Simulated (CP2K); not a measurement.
## TiMo in CP2K: the effect of functional

TiMo:

```
Ti Mo
1.0
     3.16491    0.00000    0.00000
     0.00000    3.16491    0.00000
     0.00000    0.00000    3.16491
Ti Mo
1 1
Direct
  0.50000 0.50000 0.50000
  0.00000 0.00000 0.00000
```

The cell was built by a generator and needn't be a form met in nature.

Alike in all runs:

| Property | Result |
| --- | --- |
| Program | CP2K 2026.2 |
| Task | single point |
| Potentials or basis | POTENTIAL_UZH Ti GTH-PBE-q12, Mo GTH-PBE-q14; TZVP-MOLOPT-PBE-GTH basis |
| Density cutoff | 9184 eV |
| k mesh | 8 × 8 × 8 |
| Occupations | fermi-dirac, width 0.05 eV |
| Spin | no spin polarisation |

Question: One run gave: pressure -9.7 GPa. Which functional did it use?
A. PBE
B. LDA
C. OLYP
D. PBEsol
E. MS2

Answer: B.

```csv
functional,pressure (GPa)
PBE,0.6
LDA,-9.7
PBEsol,-5.4
OLYP,-1.9
HLE16,-36.7
RPBE,3.9
MS2,-1.2
```

Caveats: the basis of atomic orbitals isn't converged, which shifts pressures, moduli and gaps; the potentials were made for another functional, which shifts forces and pressure (some runs); the potentials were made for a functional far from this one (some runs); the cell as given lies far from equilibrium (some runs).

Wall-clock times with 2 atoms in the input: RPBE single point, 45 s; LDA single point, 45 s; PBEsol single point, 45 s; PBE single point, 46 s; HLE16 single point, 47 s; OLYP single point, 54 s; MS2 single point, 2.1 min. They ran on one thread of AMD EPYC 9R45 (Zen 5). This isn't a like-for-like benchmark. The hosts were shared, so the times are rough.
